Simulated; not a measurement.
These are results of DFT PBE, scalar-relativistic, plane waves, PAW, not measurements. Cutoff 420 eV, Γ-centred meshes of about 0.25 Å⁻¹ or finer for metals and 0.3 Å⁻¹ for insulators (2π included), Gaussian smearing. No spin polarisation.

All energies are static (0 K, no zero-point motion).

Two relaxed structures of TaSnO:

A.

Space group I4mm (No. 107). a = 2.948 Å, b = 2.948 Å, c = 11.539 Å, α = 90.00°, β = 90.00°, γ = 90.00°
```tsv
atom	site	symmetry	x	y	z
Ta	2a	4mm	0.5000	0.5000	0.2171
Sn	2a	4mm	0.0000	0.0000	0.0093
O	2a	4mm	0.0000	0.0000	0.2736
```

B.

Space group Fmm2 (No. 42). a = 3.172 Å, b = 5.376 Å, c = 15.592 Å, α = 90.00°, β = 90.00°, γ = 90.00°
```
atom  site  symmetry       x       y       z
  Ta    4a       mm2  0.5000  0.0000  0.8646
  Sn    4a       mm2  0.0000  0.0000  0.6974
   O    4a       mm2  0.0000  0.0000  0.9379
```

Task: Which form is favoured at zero pressure, and by what margin per atom?

Result: A is lower, by 54 meV/atom. A has space group I4mm (No. 107), 16.7 Å³/atom and no gap on its mesh; B has space group Fmm2 (No. 42), 22.2 Å³/atom and no gap. Counting O atoms around Sn and Ta (those within 1.25 times the shortest such distance or 1.15 times the sum of covalent radii; a plus sign parts nearer from farther groups; the shortest distance is added where it is long for a bond), A has Ta 4, Sn 1+4 from 3.0 Å and B has Ta 2, Sn 1+2 from 3.8 Å. Both come from trial cells of a structure search, whose lowest cell (P4/mmm, 21.1 Å³/atom) lies 80 meV/atom below the lower of the two.

No dispersion correction is applied, so the spacing and binding between layers, chains or molecules are poorly described (Fmm2), and this can change margins and order among such cells. These runs have no spin–orbit coupling, which can matter for Ta. In I4mm, Fmm2 an odd number of electrons in the primitive cell allows no gap without spin; a larger cell or a magnetic state could open one. Trial moments fell under 0.15 μB along the way in I4mm and Fmm2; another start might hold them. Cells relaxed within their symmetry can be saddle points. Some candidate types were left out of the draw beforehand, so a known form may be missing.

Wall time of the runs, where recorded: PBE single point (4 runs, 3 atoms), 20 to 23 s each; PBE cell relaxation (3 runs, 3 to 6 atoms), 50 s to 4.7 min each. They ran on one thread of Arm Neoverse V2. Launch command: `dft run input.yaml --threads 1 --pin off --max-ram 2560MiB --backend cpu --events-out ev --progress --plain --runs-dir out`. Each time covers all that its run computed. The hosts were shared with other jobs. The program was a development build.
